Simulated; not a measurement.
Run on YZn: DFT, PBE, all-electron LAPW, Dirac equation with spin-orbit coupling. This run: spin-orbit coupling on.

The cell comes from a relaxation on PAW files under the same functional, begun from a database entry that needn't be the ground state.

Command: `dft run input.yaml --threads 1 --pin off --max-ram 2048MiB --backend cpu --events-out ev --progress --plain --runs-dir out` It took 4.6 min on 1 thread of Arm Neoverse V1, with other jobs on the host, peak memory 0.77 GiB.

```yaml
crystal:
  lattice:
    - [3.5787391714, 0.0, 0.0]
    - [0.0, 3.5787391714, 0.0]
    - [0.0, 0.0, 3.5787391714]
  atoms:
    - { symbol: "Y", position: [0.0, 0.0, 0.0] }
    - { symbol: Zn, position: [0.5, 0.5, 0.5] }
kpoints:
  mp_grid: { grid: [12, 12, 12] }
  band_path:
    path:
      - [0.0, 0.0, 0.0]
      - [0.0, 0.5, 0.0]
      - [0.5, 0.5, 0.0]
      - [0.0, 0.0, 0.0]
      - [0.5, 0.5, 0.5]
      - [0.0, 0.5, 0.0]
      - [0.5, 0.5, 0.5]
      - [0.5, 0.5, 0.0]
    npoints: 8
scf:
  occupations: { method: fermi_dirac, width: 0.05 }
hamiltonian:
  xc: pbe
  pseudopotentials: { kind: all_electron, lapw: { basis_error: 0.0005 } }
output:
  forces: true
  stress: true
  eigenvalues: true
magnetization:
  noncollinear: true
  spin_orbit: true
```

Output:

```
LAPW: plane waves up to 7.155 Å⁻¹, error target 5.0e-4 eV per atom; Dirac's equation on spinors; Zn in spheres of 1.560 Å, 20 of its electrons in bands; Y in spheres of 1.539 Å, 27 of its electrons in bands (how accurate: hamiltonian.pseudopotentials.lapw.basis_error, Limitations)
Engine: dft
Pseudopotentials: kind: all_electron
Pseudopotential: Y, LAPW, valence charge 27, lapw/all_electron/dirac/gaussian/Y, Dirac's equation, gaussian nucleus
Pseudopotential: Zn, LAPW, valence charge 20, lapw/all_electron/dirac/gaussian/Zn, Dirac's equation, gaussian nucleus
Functional definition: PBE
  parameter kappa = 0.804
  parameter beta = 0.06672455060314922
  exchange = pbe_x(kappa = kappa, mu = beta*pi^2/3)
  correlation = pbe_c(beta = beta)
non-collinear run that drives no moment, with spin-orbit: no starting moment large enough to seed its density (crystal.atoms[].spin), no starting occupations that ask for one, no magnetisation constraint and no magnetic field, so the semilocal B_xc is pinned to zero
Crystal: 2 atoms, lattice volume = 45.834 Å³
Basis set: ecut = 195.03877744804578 eV, 257 PW (Γ), exchange–correlation at level 2
Bands: 58, of which v1, the nominal top of the filled ones, is band 47 counted from 1 (46 counted from 0)
Symmetry: 48 space group operations + 48 with time reversal
Magnetic group: BNS 221.93 (UNI 1595), of the structure as read, at distance tolerance 3.6e-5 Å
k-points: 84 of 1728
Non-local potential: Y, projectors of the file, none
Non-local potential: Zn, projectors of the file, none
Initial density: superposition of atomic densities (chi_scale 0.1, normalization cell, long waves kept (reshape's long-wave potential 0.00 eV rms))
Initial wavefunctions: plane waves of lowest kinetic energy (no species holds an atomic orbital)
Functional: x = pbe(κ = 0.804, μ = 0.2195149727645171), c = pbe(β = 0.06672455060314922)
iter 1 solved again at ethr=1.10e-4 eV; its pass at ethr=1.00e-1 eV (dr2=5.15e-2 eV) is discarded
SCF iter   1: F=—  HF=-141004.964003 eV  |F-HF|=—  |Δ(HF+E_count)|=         —  Δρ=1.13e-2  dr2=5.17e-2  dr2_m=0.00e0 (ungated)  ethr=1.10e-4  |M|=0.00e0 ∫|m|=0.00e0 μB  β_m=0.30  ⟨swp⟩=3.1  Hψ=30910  notcnv=0
preconditioner: auto → Kerker (q_TF=auto, 2.740 Å⁻¹)  [metal: Δε(μ)=0.009 eV  Ē_g=13.054 eV  σ=0.050 eV  W_gap=0.04  n_scr=18 (ndim 8)  ℏωp=25.1 eV  f_vac=0.000  D(μ)=2.52/eV (n_scr^D=26)]
spin=Noncollinear: Kerker preconditioning applied to the charge; magnetization (m_x, m_y, m_z) channels mix plain (no charge-response kernel on spin).
SCF iter   2: F=—  HF=-141004.765242 eV  |F-HF|=—  |Δ(HF+E_count)|=   1.99e-1  Δρ=9.41e-3  dr2=6.92e-2  dr2_m=0.00e0 (ungated)  ethr=1.10e-4  |M|=0.00e0 ∫|m|=0.00e0 μB  β_m=0.29  ⟨swp⟩=3.0  Hψ=15648  notcnv=0
SCF iter   3: F=—  HF=-141004.742237 eV  |F-HF|=—  |Δ(HF+E_count)|=   2.30e-2  Δρ=8.02e-3  dr2=5.00e-2  dr2_m=0.00e0 (ungated)  ethr=1.10e-4  |M|=0.00e0 ∫|m|=0.00e0 μB  β_m=0.57  ⟨swp⟩=2.0  Hψ=14572  notcnv=0
SCF iter   4: F=—  HF=-141004.732434 eV  |F-HF|=—  |Δ(HF+E_count)|=         —  Δρ=3.82e-3  dr2=1.54e-2  dr2_m=0.00e0 (ungated)  ethr=1.06e-4  |M|=0.00e0 ∫|m|=0.00e0 μB  β_m=0.78  ⟨swp⟩=2.0  Hψ=14032  notcnv=0
the basis was enlarged: its passes take 771.5 KiB over the memory plan, 1 of 1 planned eigensolver slots
iter 5 solved again at ethr=2.27e-6 eV; its pass at ethr=3.27e-5 eV (dr2=1.07e-3 eV) is discarded
SCF iter   5: F=—  HF=-141004.731017 eV  |F-HF|=—  |Δ(HF+E_count)|=   1.42e-3  Δρ=9.68e-4  dr2=1.06e-3  dr2_m=0.00e0 (ungated)  ethr=2.27e-6  |M|=0.00e0 ∫|m|=0.00e0 μB  β_m=0.89  ⟨swp⟩=2.0  Hψ=24428  notcnv=0
SCF iter   6: F=—  HF=-141004.730952 eV  |F-HF|=—  |Δ(HF+E_count)|=   6.57e-5  Δρ=2.76e-4  dr2=5.34e-5  dr2_m=0.00e0 (ungated)  ethr=2.27e-6  |M|=0.00e0 ∫|m|=0.00e0 μB  β_m=0.78  ⟨swp⟩=2.0  Hψ=14560  notcnv=0
SCF iter   7: F=—  HF=-141004.730884 eV  |F-HF|=—  |Δ(HF+E_count)|=   6.74e-5  Δρ=2.08e-4  dr2=2.08e-5  dr2_m=0.00e0 (ungated)  ethr=1.14e-7  |M|=0.00e0 ∫|m|=0.00e0 μB  β_m=0.89  ⟨swp⟩=2.0  Hψ=14560  notcnv=0
SCF iter   8: F=—  HF=-141004.730892 eV  |F-HF|=—  |Δ(HF+E_count)|=   7.42e-6  Δρ=6.80e-5  dr2=4.63e-6  dr2_m=0.00e0 (ungated)  ethr=4.42e-8  |M|=0.00e0 ∫|m|=0.00e0 μB  β_m=0.89  ⟨swp⟩=2.0  Hψ=14560  notcnv=0
SCF iter   9: F=—  HF=-141004.730890 eV  |F-HF|=—  |Δ(HF+E_count)|=   1.96e-6  Δρ=1.60e-5  dr2=1.33e-7  dr2_m=0.00e0 (ungated)  ethr=9.85e-9  |M|=0.00e0 ∫|m|=0.00e0 μB  β_m=0.85  ⟨swp⟩=2.1  Hψ=14582  notcnv=0
SCF iter  10: F=-141004.730889 eV  HF=-141004.730889 eV  |F-HF|=3.14e-9  |Δ(HF+E_count)|=   2.65e-7  Δρ=6.66e-6  dr2=2.08e-8  dr2_m=0.00e0 (ungated)  ethr=2.83e-10  |M|=0.00e0 ∫|m|=0.00e0 μB  ⟨swp⟩=2.0  Hψ=14570  notcnv=0
SCF 1 converged in 10 iterations: F = -141004.730889 eV  dr2 = 2.08e-8
NSCF: frozen V_eff on 57 k-points
SCF converged after 10 iterations
Magnetization: |M| = 0.0000 μB,  M = (+0.0000, +0.0000, +0.0000) μB
Absolute magnetization: 0.0000 μB (∫|m|)
  site 0: m = (+0.0000, +0.0000, +0.0000) μB, |m| = 0.0000 μB  (R = 1.54 Å)
  site 1: m = (+0.0000, +0.0000, +0.0000) μB, |m| = 0.0000 μB  (R = 1.56 Å)
Free energy (F): -141004.730889 eV
Harris-Foulkes:  -141004.730889 eV  (|F-HF|=3.14e-9)
Internal energy: -141004.710878 eV  (E = F + TS)
E sigma→0 (E₀):  -141004.720884 eV
Entropy (-TS):   -0.020012 eV (-10.006 meV/atom)
Fermi energy:    12.288681 eV
--- Per-component energies (eV) ---
  E_band       = -3602.570386
  E_kinetic    = 144831.511897
  E_xc         = -4935.777470
  E_electrostatic = -280900.445305  (all electrons and nuclei)
  E_smearing   = -0.020012  (= −TS)
  E_closure    = 0.000000  (closes the sum)
  E_atoms      = -140998.286189  (free atoms, spherical and without spin; not in F)
  Σ components = -141004.730889   (vs F -141004.730889, Δ=0.00e0)
  Basis errors (estimates in eV, not in F): energy 1.1e-4 per atom: plane waves 8.8e-5 (4.6e-5 summed), levels above the bands 1.0e-44, relativity 3.2e-8, radial functions 2.0e-5, core shells 1.4e-7; eigenvalues (radial functions only) 1.3e-6; not estimated: angular momenta, meshes, grids; target (lapw.basis_error) 5.0e-4; muffin-tin radii Zn 1.560 Å, Y 1.539 Å
--- Forces (eV/Å), atoms counted from 1 ---
  atom   1  Y      0.00000000    -0.00000000    -0.00000000
  atom   2  Zn     0.00000000     0.00000000     0.00000000
  max |Σ_I F_I| component: 3.76e-29 eV/Å
--- Stress (GPa, compression-positive) ---
       -0.030747       0.000000       0.000000
        0.000000      -0.030747       0.000000
        0.000000       0.000000      -0.030747
  P = ⅓ Tr σ = -0.0307 GPa (-0.307 kbar)
--- Band table (eV; the first three rows and the last of 84) ---
  k-point 0: bands = ["-277.0289", "-277.0289", "-265.0331", "-265.0331", "-265.0331", "-265.0331", "-134.7244", "-134.7244", "-134.7244", "-134.7244", "-132.5801", "-132.5801", "-132.5801", "-132.5801", "-132.5788", "-132.5788", "-113.6257", "-113.6257", "-69.8576", "-69.8576", "-66.7879", "-66.7879", "-66.7879", "-66.7879", "-30.4403", "-30.4403", "-11.3012", "-11.3012", "-9.8454", "-9.8454", "-9.8454", "-9.8454", "5.1675", "5.1675", "5.1675", "5.1675", "5.3150", "5.3150", "5.5289", "5.5289", "5.5289", "5.5289", "5.6235", "5.6235", "12.2657", "12.2657", "12.2657", "12.2657", "16.4860", "16.4860", "16.4860", "16.4860", "16.5692", "16.5692", "16.7893", "16.7893", "17.0589", "17.0589"]
  k-point 1: bands = ["-277.0289", "-277.0289", "-265.0331", "-265.0331", "-265.0331", "-265.0331", "-134.7244", "-134.7244", "-134.7244", "-134.7244", "-132.5801", "-132.5801", "-132.5801", "-132.5801", "-132.5788", "-132.5788", "-113.6257", "-113.6257", "-69.8576", "-69.8576", "-66.7879", "-66.7879", "-66.7879", "-66.7879", "-30.4388", "-30.4388", "-11.3069", "-11.3069", "-9.8610", "-9.8610", "-9.8434", "-9.8434", "5.1703", "5.1703", "5.1751", "5.1751", "5.4163", "5.4163", "5.5307", "5.5307", "5.5324", "5.5324", "5.6226", "5.6226", "12.2451", "12.2451", "12.2911", "12.2911", "15.8231", "15.8231", "15.9167", "15.9167", "16.5226", "16.5226", "16.6189", "16.6189", "17.6088", "17.6088"]
  k-point 2: bands = ["-277.0289", "-277.0289", "-265.0331", "-265.0331", "-265.0331", "-265.0331", "-134.7244", "-134.7244", "-134.7244", "-134.7244", "-132.5801", "-132.5801", "-132.5801", "-132.5801", "-132.5788", "-132.5788", "-113.6257", "-113.6257", "-69.8576", "-69.8576", "-66.7880", "-66.7880", "-66.7879", "-66.7879", "-30.4345", "-30.4345", "-11.3231", "-11.3231", "-9.9023", "-9.9023", "-9.8378", "-9.8378", "5.1779", "5.1779", "5.1935", "5.1935", "5.5353", "5.5353", "5.5375", "5.5375", "5.6204", "5.6204", "5.7209", "5.7209", "12.0669", "12.0669", "12.3632", "12.3632", "15.1031", "15.1031", "15.1889", "15.1889", "16.1074", "16.1074", "16.5429", "16.5429", "18.5335", "18.5335"]
  k-point 83: bands = ["-277.0289", "-277.0289", "-265.0331", "-265.0331", "-265.0331", "-265.0331", "-134.7244", "-134.7244", "-134.7244", "-134.7244", "-132.5801", "-132.5801", "-132.5801", "-132.5801", "-132.5788", "-132.5788", "-113.6257", "-113.6257", "-69.8577", "-69.8577", "-66.7882", "-66.7882", "-66.7882", "-66.7882", "-30.3728", "-30.3728", "-11.5135", "-11.5135", "-10.0988", "-10.0988", "-10.0988", "-10.0988", "5.2382", "5.2382", "5.2382", "5.2382", "5.5169", "5.5169", "5.6983", "5.6983", "5.6983", "5.6983", "10.4217", "10.4217", "10.4583", "10.4583", "10.4583", "10.4583", "11.8140", "11.8140", "17.2051", "17.2051", "17.5333", "17.5333", "17.5333", "17.5333", "17.9407", "17.9407"]
```

Next run (spin-orbit coupling on, cell and atoms relaxed), as changes to the input before:

```diff
   mp_grid: { grid: [12, 12, 12] }
-  band_path:
-    path:
-      - [0.0, 0.0, 0.0]
-      - [0.0, 0.5, 0.0]
-      - [0.5, 0.5, 0.0]
-      - [0.0, 0.0, 0.0]
-      - [0.5, 0.5, 0.5]
-      - [0.0, 0.5, 0.0]
-      - [0.5, 0.5, 0.5]
-      - [0.5, 0.5, 0.0]
-    npoints: 8
 scf:
   eigenvalues: true
+relax:
+  f_tol: 0.005
+  max_steps: 10
+  cell: {}
 magnetization:
```

Command: `dft run input.yaml --threads 1 --pin off --max-ram 2048MiB --backend cpu --events-out ev --progress --plain --runs-dir out` It took 5.4 min on 1 thread of Arm Neoverse V1, with other jobs on the host, peak memory 0.88 GiB.

Results part of the output:

```
basis re-selected at this cell: Δ(F+E_penalty+E_count) = -3.492e-10 eV, ΔP = +0.000 GPa vs the last step (what re-selecting the basis moved, after the strain that the cell walked since its last selection, with what the two solves' SCF thresholds leave and, on support functions, any second-order correction that the steps lacked; it is no measure of the basis error at this ecutwfc). This SCF's stress stands 3.05e-2 GPa from its target on what of the cell is left free (relax.cell.stress_tol is 5.00e-2 GPa) and its largest allowed force component is 3.58e-28 eV/Å (relax.f_tol is 5.00e-3 eV/Å): within both
SCF converged after 2 iterations
Magnetization: |M| = 0.0000 μB,  M = (+0.0000, +0.0000, +0.0000) μB
Absolute magnetization: 0.0000 μB (∫|m|)
  site 0: m = (+0.0000, +0.0000, +0.0000) μB, |m| = 0.0000 μB  (R = 1.49 Å)
  site 1: m = (+0.0000, +0.0000, +0.0000) μB, |m| = 0.0000 μB  (R = 1.52 Å)
Free energy (F): -141004.730861 eV
Harris-Foulkes:  -141004.730861 eV  (|F-HF|=1.83e-9)
Internal energy: -141004.710850 eV  (E = F + TS)
E sigma→0 (E₀):  -141004.720856 eV
Entropy (-TS):   -0.020011 eV (-10.006 meV/atom)
Fermi energy:    12.288684 eV
[... lines left out ...]
  k-point 1: bands = ["-277.0289", "-277.0289", "-265.0330", "-265.0330", "-265.0330", "-265.0330", "-134.7244", "-134.7244", "-134.7244", "-134.7244", "-132.5801", "-132.5801", "-132.5801", "-132.5801", "-132.5788", "-132.5788", "-113.6258", "-113.6258", "-69.8576", "-69.8576", "-66.7880", "-66.7880", "-66.7880", "-66.7880", "-30.4388", "-30.4388", "-11.3069", "-11.3069", "-9.8610", "-9.8610", "-9.8433", "-9.8433", "5.1703", "5.1703", "5.1751", "5.1751", "5.4163", "5.4163", "5.5306", "5.5306", "5.5324", "5.5324", "5.6226", "5.6226", "12.2451", "12.2451", "12.2911", "12.2911", "15.8231", "15.8231", "15.9168", "15.9168", "16.5226", "16.5226", "16.6189", "16.6189", "17.6088", "17.6088"]
  k-point 2: bands = ["-277.0289", "-277.0289", "-265.0330", "-265.0330", "-265.0330", "-265.0330", "-134.7244", "-134.7244", "-134.7244", "-134.7244", "-132.5801", "-132.5801", "-132.5801", "-132.5801", "-132.5788", "-132.5788", "-113.6258", "-113.6258", "-69.8577", "-69.8577", "-66.7880", "-66.7880", "-66.7880", "-66.7880", "-30.4345", "-30.4345", "-11.3231", "-11.3231", "-9.9023", "-9.9023", "-9.8378", "-9.8378", "5.1778", "5.1778", "5.1934", "5.1934", "5.5353", "5.5353", "5.5374", "5.5374", "5.6203", "5.6203", "5.7209", "5.7209", "12.0670", "12.0670", "12.3632", "12.3632", "15.1031", "15.1031", "15.1889", "15.1889", "16.1074", "16.1074", "16.5429", "16.5429", "18.5335", "18.5335"]
  k-point 83: bands = ["-277.0289", "-277.0289", "-265.0330", "-265.0330", "-265.0330", "-265.0330", "-134.7244", "-134.7244", "-134.7244", "-134.7244", "-132.5801", "-132.5801", "-132.5801", "-132.5801", "-132.5788", "-132.5788", "-113.6258", "-113.6258", "-69.8578", "-69.8578", "-66.7882", "-66.7882", "-66.7882", "-66.7882", "-30.3728", "-30.3728", "-11.5135", "-11.5135", "-10.0988", "-10.0988", "-10.0988", "-10.0988", "5.2382", "5.2382", "5.2382", "5.2382", "5.5168", "5.5168", "5.6982", "5.6982", "5.6982", "5.6982", "10.4217", "10.4217", "10.4583", "10.4583", "10.4583", "10.4583", "11.8140", "11.8140", "17.2051", "17.2051", "17.5333", "17.5333", "17.5333", "17.5333", "17.9407", "17.9407"]
--- Relaxed structure (1 steps of the walk, 1 accepted, 1 SCFs on fresh bases) ---
  F+E_penalty+E_count = -141004.73086118 eV   max|allowed force component| = 3.576e-28 eV/Å   (the final SCF, on the basis selected at the relaxed cell)
  cell:  # Å, volume = 45.8343 Å³
    - [3.5787391714, 0.0, 0.0]
    - [0.0, 3.5787391714, 0.0]
    - [0.0, 0.0, 3.5787391714]
  atoms:
    - { symbol: Y, position: [0.0, 0.0, 0.0] }
    - { symbol: Zn, position: [0.49999999999999994, 0.49999999999999994, 0.49999999999999994] }
```
